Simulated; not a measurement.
These are results of DFT PBE, scalar-relativistic, plane waves, PAW, and for the lanthanide a 4f-in-core norm-conserving potential, not measurements. All cells share a 690 eV cutoff and Γ-centred k meshes spaced at most about 0.3 Å⁻¹ (about 0.25 or finer for metals, 2π included). No spin polarisation.

Each guess is relaxed in cell and atoms at zero pressure, on a coarse mesh first where it starts far from rest and then on a converged one. The steps can't lower the symmetry of the start, but it can rise. Energies are static (0 K, no zero-point motion).

Two unrelaxed guesses for Ho₂BN₃:

Guess 1.

Space group P6/mmm (No. 191). a = 5.367 Å, b = 5.367 Å, c = 4.239 Å, α = 90.00°, β = 90.00°, γ = 120.00°
```csv
atom,site,symmetry,x,y,z
Ho,2c,-6m2,0.3333,0.6667,0.0000
B,1a,6/mmm,0.0000,0.0000,0.0000
N,3f,mmm,0.5000,0.0000,0.0000
```

Guess 2.

Space group P6mm (No. 183). a = 4.727 Å, b = 4.727 Å, c = 5.498 Å, α = 90.00°, β = 90.00°, γ = 120.00°
```csv
atom,site,symmetry,x,y,z
Ho,2b,3m.,0.3333,0.6667,0.5032
B,1a,6mm,0.0000,0.0000,0.7083
N,1a,6mm,0.0000,0.0000,0.4994
N,2b,3m.,0.3333,0.6667,0.0677
```

Problem. Which guess leads to the lower structure, and by how much?

Solution. Guess 2 ends lower, by 0.45 eV/atom. Guess 1: P6/mmm at 17.6 Å³/atom → P6/mmm at 47.0 Å³/atom; Guess 2: P6mm at 17.7 Å³/atom → P6mm at 19.7 Å³/atom. Counting N atoms around B and Ho (those within 1.25 times the shortest such distance or 1.15 times the sum of covalent radii, 1.27 where that leaves under three; the shortest distance is added where it exceeds 1.18 times the sum of covalent radii), the end of guess 1 has Ho 3, B 6 from 3.6 Å and the end of guess 2 has Ho 2, B 1. End of guess 1. Conventional cell: a = 7.206 Å, c = 6.278 Å. Ho has 3 N at 2.08 Å, 3 Ho at 4.16 Å and 3 B at 4.16 Å; around B lie 6 N at 3.60 Å and 6 Ho at 4.16 Å (long against the sum of covalent radii); around N lie 2 Ho at 2.08 Å, 2 B at 3.60 Å and 4 N at 3.60 Å. End of guess 2. Conventional cell: a = 5.796 Å, c = 4.060 Å. Ho has 2 N at 2.03 Å; around B lies 1 N at 1.31 Å; around N on a site of symmetry 6mm lies 1 B at 1.31 Å; 1 more site not described.

Ends held by symmetry can be saddle points. Neither end is the lowest form computed: that has space group Cmmm (No. 65) and lies 1.96 eV/atom below the better end. Even the lowest of the cells shown lies +0.96 eV/atom against the elements. No dispersion correction is applied, so the spacing and binding between layers, chains or molecules are poorly described (P6/mmm), and this can change margins and order among such cells. B stands nearly free of neighbours here, and without spin polarisation the energy of such atoms comes out too high. Some structure types and database cells were kept out of the candidates from the start, so a known form may be missing.

The lanthanide is trivalent by construction, without f bands, f moments or other valences. The reference runs of the other elements, and any phases without the lanthanide, used 420 eV, which shifts energies against them by under 10 meV/atom. The lanthanide's reference is the lowest of its hcp, dhcp and fcc cells.
